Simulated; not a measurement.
## Zr3Si (antiAuCu3 structure)

The computed numbers are results of PBE, scalar-relativistic (no spin polarisation) in a plane-wave PAW code at 420 eV, 8×8×8 k-mesh, Gaussian smearing of 0.05 eV. The datasets are the program's generated set soft_2.

```
CELL_PARAMETERS angstrom
4.30827 0.00000 0.00000
0.00000 4.30827 0.00000
0.00000 0.00000 4.30827
ATOMIC_POSITIONS crystal
Zr 0.00000 0.50000 0.50000
Zr 0.50000 0.50000 0.00000
Zr 0.50000 0.00000 0.50000
Si 0.00000 0.00000 0.00000
```

The start was a prototype's sites filled with these elements, not a measured cell.

The cell above was scaled in volume, its shape and atoms being fixed by the lattice's symmetry. Energies are counted from the cell above.

```json
{"V (Å³/atom)": "18.89", "ΔE (meV/atom)": "23.0", "P (GPa)": "7.0"}
{"V (Å³/atom)": "19.19", "ΔE (meV/atom)": "11.8", "P (GPa)": "4.9"}
{"V (Å³/atom)": "19.59", "ΔE (meV/atom)": "2.9", "P (GPa)": "2.3"}
{"V (Å³/atom)": "19.99", "ΔE (meV/atom)": "0.0", "P (GPa)": "0.0"}
{"V (Å³/atom)": "20.39", "ΔE (meV/atom)": "2.7", "P (GPa)": "-2.1"}
{"V (Å³/atom)": "20.79", "ΔE (meV/atom)": "10.4", "P (GPa)": "-4.0"}
{"V (Å³/atom)": "21.39", "ΔE (meV/atom)": "30.5", "P (GPa)": "-6.6"}
{"V (Å³/atom)": "21.99", "ΔE (meV/atom)": "59.3", "P (GPa)": "-8.8"}
```

(1) What do the points give for the equilibrium volume, the bulk modulus and its pressure derivative (third-order Birch–Murnaghan)?

Answer:

(1) V0 = 19.99 Å³/atom, B0 = 111 GPa, B0′ = 3.9.

B0·V0 = 111.1 GPa × 19.99 Å³ = 13.86 eV/atom sets the scale: near the minimum ΔE ≈ ½ B0 V0 x², with x = V/V0 − 1, and a pressure of 1.1 GPa squeezes the volume by about 1 %. At the ends of the curve: x = −5.5 % predicts 20.9 meV/atom and the run gives 23.0; x = +10.0 % predicts 69.4 meV/atom and the run gives 59.3. The curve is steeper than the parabola on the compressed side and flatter on the expanded side: the bulk modulus rises with pressure. The run is a metal.

Run times: 8 of the runs behind this (PBE single point; inputs of 4 atoms) needed 1.1 to 14 s of wall time each (median 1.2 s), on 2 threads of Intel Xeon Platinum 8488C (Sapphire Rapids). Launch command: `dft run input.yaml --threads 2 --pin off --max-ram 2662MiB --backend cpu --events-out ev --progress --plain --runs-dir out`. The hosts were shared with other jobs. The program was a development build.
